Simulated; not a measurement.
# YSe: pressure and formation energy against volume per atom

Results calculated with an electronic-structure code, not measured. Plane-wave density functional theory, PAW datasets, Gaussian smearing 0.05 eV: one cell in which all forces lie under 0.002 eV/angstrom; stress (xx yy zz yz xz xy) and pressure positive in compression; site moments are of spin alone; formation energy from the elements run alike, uncorrected.

Cell of the first row (space group Fm-3m, No. 225):
```
cell vectors (Å)
   0.0000     2.8310     2.8310
   2.8310     0.0000     2.8310
   2.8310     2.8310     0.0000
atoms (fractions of the cell vectors)
Y   0.50000  0.50000  0.50000
Se  0.00000  0.00000  0.00000
```

Settings of every row: paw set soft_2; functional PBE; spin treatment none; moment partition spheres; spin axis none; wave cutoff 420 eV; k mesh 10x10x10; SCF start atoms; lower state search light; symmetry use detected.

Atom first moment, atom hubbard u: 0 on all atoms.

```csv
row,volume per atom (Å³),pressure (GPa),formation energy (eV per atom)
1,22.69,5.01,-1.7571
2,23.05,?,?
3,23.53,1.65,-1.7742
4,24.001,0.03,-1.7767
5,24.01,0.00,-1.7767
6,24.097,-0.28,-1.7766
7,24.491,-1.48,-1.7744
8,24.971,-2.81,-1.7679
9,25.691,-4.56,-1.7512
10,26.411,-6.01,-1.7273
```

Question: what pressure and formation energy should row 2 give?

Worked fit of pressure. Take u = (V_r/V)^(2/3) − 1 with V_r = 24.097 Å³ an atom, which is twice the finite (Eulerian) strain; such expansions in the strain, on which the Birch-Murnaghan equation of state is built, carry the rest volume and the bulk modulus. The shown rows have u = 0.04092, 0.016, 0.00266, 0.00241, 0, -0.01075, -0.02347, -0.0418, -0.0593. Least squares give pressure = −0.278 + 115.86 × u + 324.2 × u² GPa; a straight line predicts inner rows, each left out in turn, worse (root mean square 0.22 against 0.0072 GPa). The rows lie off it by 0.00, -0.01, 0.00, 0.00, 0.00, 0.01, 0.01, -0.01, 0.00. The pressure vanishes at u = 0.0024, or V = 24.01 Å³ an atom, and there the bulk modulus at fixed shape and fractions is B = −V dP/dV = (2/3)(1 + u) dP/du = 78.5 GPa. The withheld row has u = 0.03006, so the fit gives −0.278 + 115.86 × (0.03006) + 324.2 × (0.03006)² = 3.50 GPa.

The calculation gave 3.49 GPa. The fit lies 0.01 GPa (0.091 % of the column's range) above it, one unit of the last digit.

Worked fit of formation energy. Take u = (V_r/V)^(2/3) − 1 with V_r = 24.097 Å³ an atom, which is twice the finite (Eulerian) strain; such expansions in the strain, on which the Birch-Murnaghan equation of state is built, carry the rest volume and the bulk modulus. The shown rows have u = 0.04092, 0.016, 0.00266, 0.00241, 0, -0.01075, -0.02347, -0.0418, -0.0593. Least squares give formation energy = −1.7766 − 0.0642 × u + 13.104 × u² + 2.79 × u³ eV per atom; a parabola predicts inner rows, each left out in turn, worse (root mean square 8.8e-05 against 4.1e-05 eV per atom). The rows lie off it by 0.0000, 0.0001, 0.0000, 0.0000, 0.0000, 0.0000, 0.0000, 0.0000, 0.0000. The withheld row has u = 0.03006, so the fit gives −1.7766 − 0.0642 × (0.03006) + 13.104 × (0.03006)² + 2.79 × (0.03006)³ = -1.7666 eV per atom.

The calculation gave -1.7666 eV per atom. The fit meets it to the printed digit.

Time and hardware: 10 timed runs behind this (PBE single point; inputs of 2 atoms) took 1.7 to 14 s of wall time each (median 2 s), on 2 threads of Intel Xeon at 2.7 GHz. Launch command: `dft run input.yaml --threads 2 --pin off --max-ram 2662MiB --backend cpu --events-out ev --progress --plain --runs-dir out`. The hosts were shared, and the program was a development build.
